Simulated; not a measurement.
A trial form of ZnNi₂O₅

Method: DFT PBE, scalar-relativistic, plane waves, PAW. Cutoff 420 eV, Gaussian smearing, Γ-centred meshes. Cell and atoms relax first on a coarse mesh, the cell is then made exact in the group found at 0.06 to 0.08 Å, and last on a converged mesh; the steps can't lower the symmetry of their start. Collinear spin, starting moments Ni 2.0 (×4) μB; the moments died out early, so the last step has no spin.

This trial cell of ZnNi₂O₅ was written down by chemical analogy (Cmcm, No. 63). Its size is a guess.

```cif
data_structure
_symmetry_space_group_name_H-M 'Cmcm'
_symmetry_Int_Tables_number 63
_cell_length_a 3.5500
_cell_length_b 9.2000
_cell_length_c 9.4000
_cell_angle_alpha 90.000
_cell_angle_beta 90.000
_cell_angle_gamma 90.000
_cell_volume 307.00
loop_
_atom_site_label
_atom_site_type_symbol
_atom_site_symmetry_multiplicity
_atom_site_Wyckoff_symbol
_atom_site_fract_x
_atom_site_fract_y
_atom_site_fract_z
_atom_site_occupancy
Zn1 Zn 4 c 0.50000 0.31500 0.75000 1
Ni1 Ni 8 f 0.00000 0.13450 0.56150 1
O1 O 8 f 0.50000 0.45250 0.61500 1
O2 O 8 f 0.50000 0.18760 0.93250 1
O3 O 4 c 0.50000 0.25800 0.25000 1
```

The zero of energy is the elements' standard structures at the same level (O₂ as a molecule); no fitted shifts are applied.

Q: What does it relax into?

A: The symmetry stays Cmcm (No. 63). The volume per atom grows by 10.8 %, from 9.6 to 10.6 Å³. The shortest distance goes from 1.75 Å (Ni–O) to 1.81 Å (Ni–O). Conventional cell: a = 3.708 Å, b = 9.476 Å, c = 9.684 Å. Zn has 4 O at 1.97–2.02 Å and 2 O at 2.20 Å; around Ni lie 6 O at 1.81–2.01 Å; O on a site of symmetry m is surrounded by 2 Ni at 1.81–1.84 Å and 1 Zn at 1.97 Å; O on a second site of symmetry m is surrounded by 3 Ni at 1.92–1.96 Å and 1 Zn at 2.20 Å; O on a site of symmetry m2m is surrounded by 2 Ni at 2.01 Å and 2 Zn at 2.02 Å.

```cif
data_structure
_symmetry_space_group_name_H-M 'Cmcm'
_symmetry_Int_Tables_number 63
_cell_length_a 3.7079
_cell_length_b 9.4761
_cell_length_c 9.6844
_cell_angle_alpha 90.000
_cell_angle_beta 90.000
_cell_angle_gamma 90.000
_cell_volume 340.28
loop_
_atom_site_label
_atom_site_type_symbol
_atom_site_symmetry_multiplicity
_atom_site_Wyckoff_symbol
_atom_site_fract_x
_atom_site_fract_y
_atom_site_fract_z
_atom_site_occupancy
Zn1 Zn 4 c 0.50000 0.30142 0.75000 1
Ni1 Ni 8 f 0.00000 0.13676 0.55748 1
O1 O 8 f 0.50000 0.45354 0.61067 1
O2 O 8 f 0.50000 0.18854 0.94822 1
O3 O 4 c 0.50000 0.28285 0.25000 1
```

Q: How does it come out in energy, and is it a metal?

A: The energy over the elements is −0.74 eV/atom and the gap on the 10×10×4 mesh of the 16-atom cell is 0 eV (the bands overlap slightly).

It lies below the elements, which doesn't yet make it stable against other compounds or structures.

The last run used Gaussian smearing of 0.10 eV. The zero gap may come from the functional, which often closes small gaps, or the cell may be a true semimetal. No Hubbard U is applied to the 3d shell of Ni. Trial moments died out on the coarse mesh, so the last step has no spin; another magnetic start might hold. A later test with randomly moved atoms came back to the same energy, though modes that don't fit the test's cell weren't probed.

Timing: two of the runs behind this (PBE cell relaxation; inputs of 16 atoms) needed 3.1 min of wall time each, on one thread of Intel Xeon 6975P-C (Granite Rapids). Launch command: `dft run input.yaml --threads 1 --pin off --max-ram 2560MiB --backend cpu --events-out ev --progress --plain --runs-dir out`. The hosts were shared, and the program was a development build.
